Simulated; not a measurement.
# Structure search: one SiAs candidate

Method: DFT PBE, scalar-relativistic, plane waves, PAW. Cutoff 420 eV, Gaussian smearing, Γ-centred meshes. Cell and atoms relax first on a coarse mesh and then on a finer one. In between, the cell is made exact in the group found at 0.06 Å. In metals the finer mesh still leaves noise of several meV/atom or more. The steps can't lower the symmetry of their start. No spin polarisation.

The cell of SiAs is invented: close-packed anion layers stacked ABCBAC, with sites between them filled layer by layer (P6_3/mmc, No. 194) (elements of the layers in order: As As As As As As). Its size is a rough estimate.

```cif
data_structure
_symmetry_space_group_name_H-M 'P6_3/mmc'
_symmetry_Int_Tables_number 194
_cell_length_a 3.5529
_cell_length_b 3.5529
_cell_length_c 17.5612
_cell_angle_alpha 90.000
_cell_angle_beta 90.000
_cell_angle_gamma 120.000
_cell_volume 191.98
loop_
_atom_site_label
_atom_site_type_symbol
_atom_site_symmetry_multiplicity
_atom_site_Wyckoff_symbol
_atom_site_fract_x
_atom_site_fract_y
_atom_site_fract_z
_atom_site_occupancy
Si1 Si 2 a 0.00000 0.00000 0.00000 1
Si2 Si 4 f 0.33333 0.66667 0.16667 1
As1 As 4 f 0.33333 0.66667 0.91667 1
As2 As 2 b 0.00000 0.00000 0.25000 1
```

The zero of energy is the elements' standard structures at the same level; no fitted shifts are applied.

**Question.** Describe the relaxed structure.

**Answer.** The symmetry stays P6_3/mmc (No. 194). The volume per atom grows by 12.4 %, from 16.0 to 18.0 Å³. The shortest distance goes from 2.52 Å (Si–As) to 2.61 Å (Si–As). Conventional cell: a = 3.680 Å, c = 18.394 Å. Si on a site of symmetry -3m has 6 As at 2.61 Å; Si on a site of symmetry 3m is surrounded by 6 As at 2.61–2.64 Å; around As on a site of symmetry 3m lie 6 Si at 2.61 Å; As on a site of symmetry -6m2 is surrounded by 6 Si at 2.64 Å.

```
CELL_PARAMETERS angstrom
3.67999 0.00000 0.00000
-1.84000 3.18697 0.00000
0.00000 0.00000 18.39406
ATOMIC_POSITIONS crystal
Si 0.00000 0.00000 0.00000
Si 0.33333 0.66667 0.16436
Si 0.33333 0.66667 0.33564
Si 0.00000 0.00000 0.50000
Si 0.66667 0.33333 0.66436
Si 0.66667 0.33333 0.83564
As 0.33333 0.66667 0.91762
As 0.66667 0.33333 0.08238
As 0.00000 0.00000 0.25000
As 0.66667 0.33333 0.41762
As 0.33333 0.66667 0.58238
As 0.00000 0.00000 0.75000
```

**Question.** Give its energy and gap.

**Answer.**

| Item | Value |
| --- | --- |
| Formation energy | +0.17 eV/atom |
| Gap on the 12×12×2 mesh of the 12-atom cell | 0 eV (a metal) |

A positive value: parting into the elements would lower its energy.

The last run used Gaussian smearing of 0.10 eV. The reference form of As is held partly by dispersion forces, which this level lacks. A structure relaxed within its symmetry needn't be a true minimum. In all, the 3 runs took 5.9 min on 1 thread of Intel(R) Xeon(R) Processor @ 2.50GHz (Skylake/Cascade Lake), with other jobs on the host.
